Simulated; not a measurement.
Computed with DFT PBE, scalar-relativistic, plane waves, PAW. All cells share a 420 eV cutoff and Γ-centred k meshes spaced about 0.3 Å⁻¹ or finer (0.25 for metals, 2π included). No spin polarisation in the final relaxations.

All energies are static (0 K, no zero-point motion). All come from trial cells, and lower structures may exist.

Question: Which of these relaxed structures of In₆O is the lowest in energy?
A. Space group P4/mmm (No. 123), tetragonal, a = 3.345 Å, c = 15.356 Å. Around In on a site of symmetry 4mm lie 1 O at 2.68 Å and 12 In at 3.34–3.58 Å; In on a site of symmetry 4/mmm has 4 O at 2.36 Å, 4 In at 3.34 Å and 8 In at 3.58 Å; In on a second site of symmetry 4mm is surrounded by 12 In at 3.34–3.49 Å; O is surrounded by 4 In at 2.36 Å and 2 In at 2.68 Å; 1 more site not described.
B. Space group P-3m1 (No. 164), trigonal, a = 3.321 Å, c = 17.907 Å. In on its first site has 3 O at 2.47 Å, 6 In at 3.32 Å and 6 In at 3.64–3.67 Å; In on its second site has 9 In at 3.32–3.45 Å and 3 In at 3.67 Å; In on its third site has 12 In at 3.32–3.45 Å; O has 6 In at 2.47 Å.
C. Space group P-31m (No. 162), trigonal, a = 5.917 Å, c = 5.660 Å. Around In lie 1 O at 2.47 Å and 12 In at 3.38–3.50 Å; O is surrounded by 6 In at 2.47 Å.
D. Space group R-3 (No. 148), trigonal, a = 5.837 Å, c = 17.390 Å. Around In lie 1 O at 2.48 Å and 12 In at 3.31–3.55 Å; O has 6 In at 2.48 Å.

Answer: B. It has space group P-3m1 (No. 164); the next, C, with space group P-31m (No. 162), lies 32 meV/atom higher. Counting In atoms around O (those within 1.25 times the shortest such distance or 1.15 times the sum of covalent radii, 1.27 where that leaves under three; the shortest distance is added where it exceeds 1.18 times the sum of covalent radii), the lowest and the next both have O 6 from 2.5 Å.

The P-3m1 cell has imaginary phonons, to 21i cm⁻¹, and moving its atoms led to a cell 56 meV/atom lower. Without a clear test, and held by symmetry: P-31m, R-3 and P4/mmm. Some structure types and database cells were kept out of the candidates from the start, so a known form may be missing.

Cost: 8 of the runs behind this (PBE cell relaxation; inputs of 7 atoms) needed 9.7 s to 2 min of wall time each (median 62 s), on one thread of Intel Xeon 6975P-C (Granite Rapids). Launch command: `dft run input.yaml --threads 1 --pin off --max-ram 2560MiB --backend cpu --events-out ev --progress --plain --runs-dir out`. The hosts were shared, and the program was a development build.
